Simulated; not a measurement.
**Charge transition levels of Al started on a C site in diamond**

Supercell of 128 atoms (a = 10.052 Å, b = 10.052 Å, c = 10.052 Å, α = 60.00°, β = 60.00°, γ = 60.00°), the single k point (¼, ¼, ¼) without its symmetry partners, the program with PAW and plane waves, without spin–orbit coupling. Each charge state was relaxed with PBEsol; where several starts ran, each row takes the lowest. The valence top and gap of the host come from its small cell on a dense mesh, with the band extrema sought between the mesh points, lined up by the mean potential. Energies hold the monopole and alignment terms (assumed dielectric constant 5.7) and put the Fermi level at the host's valence top.

PBEsol (host gap 4.03 eV):

```csv
charge,energy less that of q = 0 (eV),moment (μB),nearest atoms to the placed atom or the middle of the vacant sites (Å)
0,0.000,1.0,"C 1.76, C 1.77, C 1.78, C 1.81"
−1,0.965,0 (no spin),"C 1.77, C 1.77, C 1.77, C 1.77"
```

**Question.** Where do the PBEsol transition levels lie? A level (q/q′) is [E(q′) − E(q)]/(q − q′).

**Answer.** Among the charges computed, from the valence top: (0/−1) at 0.97 eV.

Aluminium on the carbon site acts as a deep acceptor: its (0/−1) level lies at 0.97 eV, low in the gap but far too high for appreciable hole release at room temperature. With one valence electron fewer than carbon, Al leaves a hole in the bonding states around it, in keeping with the neutral moment of 1.0 μB. Boron has the same valence count but is a much shallower acceptor, so electron counting alone doesn't set the depth. The likely reason is size and bonding: the stiff lattice holds the Al–C bonds well short of their usual length, and the strained, more polar bonds probably push acceptor states up from the valence top.

The neutral centre has slightly unequal bonds, while the added electron evens them out at 1.77 Å. This would suit a weak Jahn–Teller distortion from a hole in a degenerate level, though the single k point could also lift that degeneracy. The acceptor level by itself doesn't show whether aluminium would favour this site over one beside a vacancy.

Wall times: PBEsol single point (4 runs), 0.7 to 26 s each on 7 to 8 threads, plus one NVIDIA GB300 GPU for one of the runs; PBEsol relaxation (2 runs, 128 atoms), 7.2 to 18 s each on one NVIDIA GB300 GPU, with 8 threads. They ran on 7 to 8 threads of Arm Neoverse V2 (where recorded), plus one NVIDIA GB300 GPU for 3 of the runs. The times give a sense of scale, and aren't a controlled comparison. Some machines were shared, and the program was a development build.
